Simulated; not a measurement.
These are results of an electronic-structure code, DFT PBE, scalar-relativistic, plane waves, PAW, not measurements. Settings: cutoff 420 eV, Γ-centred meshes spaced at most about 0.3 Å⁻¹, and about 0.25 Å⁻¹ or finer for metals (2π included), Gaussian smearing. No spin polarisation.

Temperature and zero-point effects are left out.

Two forms of Ti2TeP2 were relaxed alike.

A.

```
CELL_PARAMETERS angstrom
-1.79273 1.79273 6.66911
1.79273 -1.79273 6.66911
1.79273 1.79273 -6.66911
ATOMIC_POSITIONS crystal
Ti 0.61752 0.61752 0.00000
Ti 0.38248 0.38248 0.00000
Te 0.00000 0.00000 0.00000
P 0.75000 0.25000 0.50000
P 0.25000 0.75000 0.50000
```

B.

```
CELL_PARAMETERS angstrom
-2.32332 2.32332 4.12620
2.32332 -2.32332 4.12620
2.32332 2.32332 -4.12620
ATOMIC_POSITIONS crystal
Ti 0.25000 0.75000 0.50000
Ti 0.75000 0.25000 0.50000
Te 0.00000 0.00000 0.00000
P 0.63394 0.63394 0.00000
P 0.36606 0.36606 0.00000
```

Task: Which would you expect to be lower, and how large is the difference?

Result: B is lower, by 52 meV/atom. A has space group I4/mmm (No. 139), 17.1 Å³/atom and no gap on its mesh; B has space group I4/mmm (No. 139), 17.8 Å³/atom and no gap. Counting P or Te atoms around Ti (for each partner element, those within 1.25 times its shortest distance or 1.15 times the sum of covalent radii, where it is the nearest in units of that sum or under 1.3), A and B both have Ti 8. B holds P–P pairs (shortest 2.21 Å); in A the shortest P–P distance is 2.54 Å, near bonding range too. The lower one is the more open, so pressure narrows the difference. Both come from invented guesses. The lowest form computed isn't among them: it has space group Cmmm (No. 65), 18.7 Å³/atom and lies 28 meV/atom below the best shown.

These runs have no spin–orbit coupling, which can matter for Te. Cells relaxed within their symmetry can be saddle points. Some candidate types were left out of the draw beforehand, so a known form may be missing.
